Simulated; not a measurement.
Space group P-43m (No. 215). a = 6.507 Å, b = 6.507 Å, c = 6.507 Å, α = 90.00°, β = 90.00°, γ = 90.00°
| atom | site | symmetry | x | y | z |
| --- | --- | --- | --- | --- | --- |
| Zn | 1a | -43m | 0.0000 | 0.0000 | 0.0000 |
| Cd | 3c | -42.m | 0.0000 | 0.5000 | 0.5000 |
| Te | 4e | .3m | 0.7603 | 0.7603 | 0.2397 |

Equation of state of this ZnCd₃Te₄ structure (not necessarily the ground state), with shape and atoms relaxed at each volume where symmetry leaves them free. Computed with DFT PBE, scalar-relativistic, plane waves, PAW.

Settings: cutoff 420 eV, Γ-centred mesh 4×4×4 on the computed 8-atom cell, Gaussian smearing of 0.02 eV; no spin polarisation.

```tsv
V (Å³/atom)	E − E(largest V) (meV/atom)	P (GPa)	gap on mesh (eV)
30.312	39.90	6.39	1.10
31.345	5.45	4.36	0.99
32.379	-16.99	2.65	0.87
33.412	-29.28	1.21	0.77
34.445	-33.09	0.00	0.67
35.479	-29.69	-1.02	0.57
36.512	-20.29	-1.87	0.48
37.890	0.00	-2.81	0.37
```

Q: Fit a third-order Birch–Murnaghan equation, E = E0 + (9V0B0/16)·[(x − 1)³B0' + (x − 1)²(6 − 4x)] with x = (V0/V)^(2/3), to E(V).

A: V0 = 34.45 Å³/atom, B0 = 37 GPa, B0' = 4.7.

Spin-orbit coupling is left out, which matters for the bands of heavy elements.

The cell was found from a structure generator's guess, not taken from experiment.

Time and hardware: one of the runs behind this, the PBE cell relaxation (8 atoms in its input), took 89 s of wall time on one thread of Intel Xeon at 2.7 GHz, with a peak memory of 0.6 GiB. The command was `dft run input.yaml --threads 1 --pin off --max-ram 2560MiB --backend cpu --events-out ev --progress --plain --runs-dir out`. The host was shared, so the time is rough. The program was a development build.
